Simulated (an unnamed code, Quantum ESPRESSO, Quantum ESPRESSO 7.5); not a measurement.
# honeycomb ZnS, 1 layer in a field-effect set-up

Aim: where the induced charge goes and how the bands change when honeycomb ZnS, 1 layer is doped by a gate.

Method: plane-wave DFT, PBE, GBRV ultrasoft pseudopotentials (geometry by the unnamed code with PAW datasets; geometry under PBE), in Quantum ESPRESSO 7.5.

## 1. The structure

The cell holds 2 atoms: 1 S and 1 Zn. Its edges and angles: a = 3.890 Å, b = 3.890 Å, c = 22.000 Å, α = 90.0°, β = 90.0°, γ = 120.0°. It derives from ZnS. Vacuum lies along c.

This sheet is a model structure: its symmetry is held, and its stability is not tested here.

## 2. Relaxation with the unnamed code

The geometry comes first, from a plane-wave PAW code, so that the later runs on this slab share one structure.

The input, input.yaml:

```yaml
crystal:
  lattice:
    - [3.89, 0.0, 0.0]
    - [-1.945, 3.3688388207, 0.0]
    - [0.0, 0.0, 22.0]
  atoms:
    - { symbol: S, position: [0.6666666667, 0.3333333333, 0.5] }
    - { symbol: Zn, position: [0.3333333333, 0.6666666667, 0.5] }
kpoints:
  mp_grid: { grid: [12, 12, 1] }
hamiltonian:
  xc: pbe
scf:
  occupations: { method: fermi_dirac, width: 0.05 }
  convergence: { dr2_threshold: 1.0e-08 }
efield:
  axis: 3
  dipole_correction: true
  ramp_position: 0.97
  ramp_width: 0.04
relax:
  f_tol: 0.01
  cell: { fix: [c, alpha, beta] }
output:
  write_potential: true
  write_density: true
  volumetric_format: npy
```

Launch:

```sh
$ dft run input.yaml --threads 4 --pin off --max-ram 8192MiB --backend cpu --events-out ev --progress --plain --runs-dir out
```

Numbers of over 12 decimals in the logs are rounded to 6 here.

The log of the run:

```text
Warning: relax.cell: scf.convergence.dr2_threshold = 1e-8 eV is looser than the 2e-10 eV advised for a relaxation that steers and ends on the stress (1e-10 eV for each atom of the cell: 2). What an SCF threshold leaves in a stress goes as its square root, and in the free energy as the threshold itself, and one threshold admits the most on a small cell: [figures from the program's tests cut] Set scf.convergence.dr2_threshold to 2e-10 eV or tighter. The threshold is an SCF's pass mark: one that does not reach it within its budget of iterations ends unconverged, or closes short of it on a stop that the run arms, and scf.convergence.dr2_threshold's page says what that costs each kind of run
Engine: dft, aarch64-unknown-linux-gnu
Pseudopotentials: kind: paw
Pseudopotential: S, paw, valence charge 6, recommended cutoff 420 eV (normal), S.paw
Pseudopotential: Zn, paw, valence charge 12, recommended cutoff 420 eV (normal), Zn.paw
Functional definition: PBE
  parameter kappa = 0.804
  parameter beta = 0.066725
  exchange = pbe_x(kappa = kappa, mu = beta*pi^2/3)
  correlation = pbe_c(beta = beta)
Crystal: 2 atoms, lattice volume = 288.305 Å³
Basis set: ecut = 420 eV, 5713 PW (Γ), exchange–correlation on 54×54×300 points (8 copies of the dense FFT grid, shifted against one another)
Bands: 13, of which v1, the nominal top of the filled ones, is band 9 counted from 1 (8 counted from 0)
Symmetry: 6 space group operations
k-points: 19 of 144 (time reversal used)
Non-local potential: S, projectors of the file, l = 0: 2, l = 1: 2, l = 2: 2
Non-local potential: Zn, projectors of the file, l = 0: 2, l = 1: 2, l = 2: 3, l = 3: 1
PAW form: soft (Blöchl's): semilocal exchange-correlation on the pseudo side does not see the compensation charge
PAW one-centre angular grid: S, 110 points (default); XC on 64 Gauss nodes
PAW one-centre angular grid: Zn, 590 points (default); XC on 64 Gauss nodes
Initial density: superposition of atomic densities (neutral atoms: chi_scale 0, normalization atom), corrected by the library's trained network
Initial wavefunctions: pseudopotential atomic-orbital guess
Functional: x = pbe(κ = 0.804, μ = 0.219515), c = pbe(β = 0.066725)
SCF iter   1: F=—  HF=-4222.278077 eV  |F-HF|=—  |Δ(HF+E_count)|=         —  Δρ=8.18e-4  dr2=2.01e-3  ethr=1.77e-3  p=-0.000 e·Å  D=-4.18e-7 V/Å  ΔV_dip=0.00 eV  dr2_dipole=1.99e-12  V_vac-E_F(+/−)=4.81/4.81 eV  ⟨swp⟩=6.8  Hψ=1763  notcnv=0
efield: sawtooth ramp at fractional position 0.9700 (set: `efield.ramp_position`, or a place that a band, a saddle search or an elastic batch's reference lends), width 0.0400; the density the first Hamiltonian is built on has a dipole p = -0.000 e·Å; the dipole correction subtracts the counter field D = -4.18e-7 V/Å, which shifts the + side's vacuum level by +0.00 eV against the − side's; the planar-averaged density in the ramp window peaks in size at 3.3e-6 e/Å³
preconditioner: auto → none  [insulator: Δε(μ)=2.526 eV  Ē_g=11.151 eV  σ=0.050 eV  W_gap=1.00  n_scr=12 (ndim 8)  ℏωp=9.3 eV  f_vac=0.798  D(μ)=0.00/eV (n_scr^D=0)  ε∞_Penn≈1.7]
SCF iter   2: F=—  HF=-4222.280652 eV  |F-HF|=—  |Δ(HF+E_count)|=   2.58e-3  Δρ=3.65e-4  dr2=3.11e-4  ethr=1.11e-5  p=0.000 e·Å  D=3.72e-7 V/Å  ΔV_dip=-0.00 eV  dr2_dipole=8.10e-12  V_vac-E_F(+/−)=4.78/4.78 eV  ⟨swp⟩=2.0  Hψ=641  notcnv=0
SCF iter   3: F=—  HF=-4222.281299 eV  |F-HF|=—  |Δ(HF+E_count)|=   6.47e-4  Δρ=2.36e-4  dr2=1.04e-4  ethr=1.73e-6  p=0.000 e·Å  D=2.08e-6 V/Å  ΔV_dip=-0.00 eV  dr2_dipole=3.94e-11  V_vac-E_F(+/−)=4.77/4.77 eV  ⟨swp⟩=2.1  Hψ=472  notcnv=0
SCF iter   4: F=—  HF=-4222.281428 eV  |F-HF|=—  |Δ(HF+E_count)|=   1.29e-4  Δρ=5.76e-5  dr2=9.44e-6  ethr=5.78e-7  p=-0.000 e·Å  D=-8.39e-7 V/Å  ΔV_dip=0.00 eV  dr2_dipole=5.06e-12  V_vac-E_F(+/−)=4.76/4.76 eV  ⟨swp⟩=2.0  Hψ=465  notcnv=0
SCF iter   5: F=—  HF=-4222.281465 eV  |F-HF|=—  |Δ(HF+E_count)|=   3.69e-5  Δρ=2.75e-5  dr2=3.95e-6  ethr=5.24e-8  p=0.000 e·Å  D=1.25e-6 V/Å  ΔV_dip=-0.00 eV  dr2_dipole=1.24e-11  V_vac-E_F(+/−)=4.75/4.75 eV  ⟨swp⟩=2.0  Hψ=438  notcnv=0
SCF iter   6: F=—  HF=-4222.281469 eV  |F-HF|=—  |Δ(HF+E_count)|=   3.63e-6  Δρ=3.60e-6  dr2=1.99e-8  ethr=2.19e-8  p=-0.000 e·Å  D=-3.98e-7 V/Å  ΔV_dip=0.00 eV  dr2_dipole=2.14e-12  V_vac-E_F(+/−)=4.75/4.75 eV  ⟨swp⟩=2.2  Hψ=391  notcnv=0
SCF iter   7: F=-4222.281469 eV  HF=-4222.281469 eV  |F-HF|=3.59e-9  |Δ(HF+E_count)|=   5.68e-8  Δρ=6.98e-7  dr2=1.83e-9  ethr=5.56e-11  p=0.000 e·Å  D=1.25e-6 V/Å  ΔV_dip=-0.00 eV  dr2_dipole=1.45e-11  V_vac-E_F(+/−)=4.75/4.75 eV  ⟨swp⟩=8.6  Hψ=1531  notcnv=0
SCF 1 converged in 7 iterations: F = -4222.281469 eV  dr2 = 1.83e-9
  greatest PAW one-centre occupation: 0.986 electrons in one spin orbital (limit 2), on the Zn atom at site 1 (counted from 0), in its partial waves of l = 2
relax step   1: F+E_penalty+E_count = -4222.28146905 eV  Δ(F+E_penalty+E_count) = +0.000e0 eV  max|allowed force component| = 5.122e-6 eV/Å  Δτ_max = 0.0000 Å  P = -0.027 GPa  Ω = 288.305 Å³  fix = [c, alpha, beta]  reactions: c +0.000 GPa  (7 SCF iters, accepted)
Initial density: handed on by an earlier stage of this run
Initial wavefunctions: pseudopotential atomic-orbital guess (no wavefunctions were taken with the density)
iter 1 solved again at ethr=1.39e-6 eV; its pass at ethr=3.10e-3 eV (dr2=2.51e-4 eV) is discarded
SCF iter   1: F=—  HF=-4222.281465 eV  |F-HF|=—  |Δ(HF+E_count)|=         —  Δρ=6.98e-7  dr2=1.40e-9  ethr=1.39e-6  p=0.000 e·Å  D=1.25e-6 V/Å  ΔV_dip=-0.00 eV  dr2_dipole=1.47e-11  V_vac-E_F(+/−)=4.75/4.75 eV  ⟨swp⟩=3.1  Hψ=2435  notcnv=0
efield: sawtooth ramp at fractional position 0.9700 (set: `efield.ramp_position`, or a place that a band, a saddle search or an elastic batch's reference lends), width 0.0400; the density the first Hamiltonian is built on has a dipole p = 0.000 e·Å; the dipole correction subtracts the counter field D = 1.25e-6 V/Å, which shifts the + side's vacuum level by -0.00 eV against the − side's; the planar-averaged density in the ramp window peaks in size at 3.1e-6 e/Å³
eigensolver tolerance schedule: the retry pair's looser diagonalisation over-reported the residual by 179918.86 of it (diagonalisation noise at an unbounded share of the residual, at the tolerance the schedule requests for it); recorded, not acted on — ethr = c·dr2/N_el stays at c = 1.0e-1
preconditioner: auto → none  [insulator: Δε(μ)=2.540 eV  Ē_g=11.185 eV  σ=0.050 eV  W_gap=1.00  n_scr=12 (ndim 8)  ℏωp=9.3 eV  f_vac=0.796  D(μ)=0.00/eV (n_scr^D=0)  ε∞_Penn≈1.7]
SCF iter   2: F=—  HF=-4222.281469 eV  |F-HF|=—  |Δ(HF+E_count)|=   3.87e-6  Δρ=5.64e-7  dr2=6.08e-10  ethr=7.75e-12  p=-0.000 e·Å  D=-9.03e-7 V/Å  ΔV_dip=0.00 eV  dr2_dipole=1.01e-11  V_vac-E_F(+/−)=4.75/4.75 eV  ⟨swp⟩=14.1  Hψ=2252  notcnv=0
SCF iter   3: F=-4222.281469 eV  HF=-4222.281469 eV  |F-HF|=5.33e-10  |Δ(HF+E_count)|=  5.72e-10  Δρ=3.03e-7  dr2=1.69e-10  ethr=3.38e-12  p=0.000 e·Å  D=4.14e-7 V/Å  ΔV_dip=-0.00 eV  dr2_dipole=1.23e-12  V_vac-E_F(+/−)=4.75/4.75 eV  ⟨swp⟩=5.2  Hψ=1403  notcnv=0
SCF 2 converged in 3 iterations: F = -4222.281469 eV  dr2 = 1.69e-10
relax step   2: F+E_penalty+E_count = -4222.28146905 eV  Δ(F+E_penalty+E_count) = -8.176e-10 eV  max|allowed force component| = 1.511e-6 eV/Å  Δτ_max = 0.0000 Å  P = -0.027 GPa  Ω = 288.305 Å³  fix = [c, alpha, beta]  reactions: c +0.000 GPa  stress off target by 4.00e-2 GPa on what of the cell is left free  SCF on the basis re-selected at this cell (its energy is not comparable with the rows above)  (3 SCF iters)
basis re-selected at this cell: Δ(F+E_penalty+E_count) = -8.176e-10 eV, ΔP = +0.000 GPa vs the last step (what re-selecting the basis moved, of the pressure what is left beyond the Pulay correction that the steps carried, after the strain that the cell walked since its last selection, with what the two solves' SCF thresholds leave and, on support functions, any second-order correction that the steps lacked; it is no  [...]
SCF converged after 3 iterations
Free energy (F): -4222.281469 eV
Harris-Foulkes:  -4222.281469 eV  (|F-HF|=5.33e-10)
Internal energy: -4222.281469 eV  (E = F + TS)
E sigma→0 (E₀):  -4222.281469 eV
Fermi energy:    -3.199281 eV
Dipole field:    D = -0.000001 V/Å  (p = -0.000001 e·Å, saw-weighted, corrected)
Work function:   Φ+ = 4.7537 eV   Φ− = 4.7537 eV
Levels:          The Fermi level and band energies are counted from a zero that moves with the ramp; work functions are not
--- Per-component energies (eV) ---
  E_band       = -172.249100
  E_kinetic    = 237.189669
  E_local      = -8940.619362  (includes V_loc(G=0)·N_el)
  E_nonlocal   = 642.044057
  E_hartree    = 4214.433390
  E_xc         = -233.624980
  E_vxc        = -138.380810  (∫ρ·V_xc dr)
  E_paw        = -2427.935224  (= ΣΔE_a)
  E_vpaw       = -401.348856  (= ΣTr[D̂ρ^β])
  E_aug_tail   = -0.000359  (compensation charges beyond the density's cutoff)
  E_efield     = 0.000000  (sawtooth field / dipole correction)
  E_vefield    = 0.000003  (∫n·V_field dr)
  E_ewald      = 2286.231339
  E_smearing   = -0.000000  (= −TS)
  E_closure    = -0.000000  (closes the sum)
  Σ components = -4222.281469   (vs F -4222.281469, Δ=0.00e0)
--- Forces (eV/Å), atoms counted from 1 ---
  atom   1  S      0.00000000    -0.00000000     0.00000191
  atom   2  Zn    -0.00000000     0.00000000    -0.00000111
  max |Σ_I F_I| component: 7.97e-7 eV/Å
--- Stress (GPa, compression-positive) ---
       -0.040005      -0.000000       0.000000
       -0.000000      -0.040005       0.000000
        0.000000       0.000000       0.000017
  P = ⅓ Tr σ = -0.0267 GPa (-0.267 kbar)
--- Band table (eV; the first three rows and the last of 19) ---
  k-point 0: bands = [... 5 lower, -10.0129, -6.0570, -4.5042, -4.5042, -1.9646, 1.0257, 1.1278, 1.7409]
  k-point 1: bands = [... 5 lower, -10.0095, -5.9869, -4.9902, -4.6250, -1.5297, 1.1290, 1.1744, 1.8326]
  k-point 2: bands = [... 5 lower, -10.0002, -5.9364, -5.7875, -4.9331, -0.8046, 1.2573, 1.3729, 2.0803]
  k-point 18: bands = [... 5 lower, -9.7367, -8.4487, -7.4774, -4.5828, 0.3977, 1.9837, 3.1607, 4.1707]
--- Relaxed structure (1 steps of the walk, 1 accepted, 1 SCFs on fresh bases) ---
  F+E_penalty+E_count = -4222.28146905 eV   max|allowed force component| = 1.511e-6 eV/Å   (the final SCF, on the basis selected at the relaxed cell)
  cell:  # Å, volume = 288.3052 Å³
    - [3.890000, 0.0, 0.0]
    - [-1.945000, 3.368839, 0.0]
    - [0.0, 0.0, 22.0]
  atoms:
    - { symbol: S, position: [0.666667, 0.333333, 0.5] }
    - { symbol: Zn, position: [0.333333, 0.666667, 0.5] }
```

The job ended after 3.2 s (4 threads of Arm Neoverse V2, shared host; peak memory 0.49 GiB).

Little changed from the start: no atom moved by 0.005 Å and no cell edge by 0.1 %.

Numbers from this step:

| Quantity | Value |
| --- | --- |
| free energy | -4222.2815 eV |
| Fermi energy | -3.199 eV |
| gap by band count | 2.540 eV |
| symmetry operations | 6 |
| dipole along the normal | -1.32e-6 e·Å |
| vacuum level at the upper face over a Fermi level inside the gap | 4.754 eV |
| vacuum level at the lower face over a Fermi level inside the gap | 4.754 eV |

[end of part 1 of 7]

[Logs are printed without paths, hosts, clocks, repeated set-up lines and the standing remarks that a program may print on its own settings, such as how far it seeks lower states.]

[Hosts, paths, dates, database ids (printed as entryN), source tags and the programs' standing remarks are cut or masked in the printed files.]

[Maps of the electrostatic potential energy from the unnamed code leave out the sawtooth potential of an applied field or a dipole correction, so their vacuum need not be flat; planar profiles and work functions include it.]
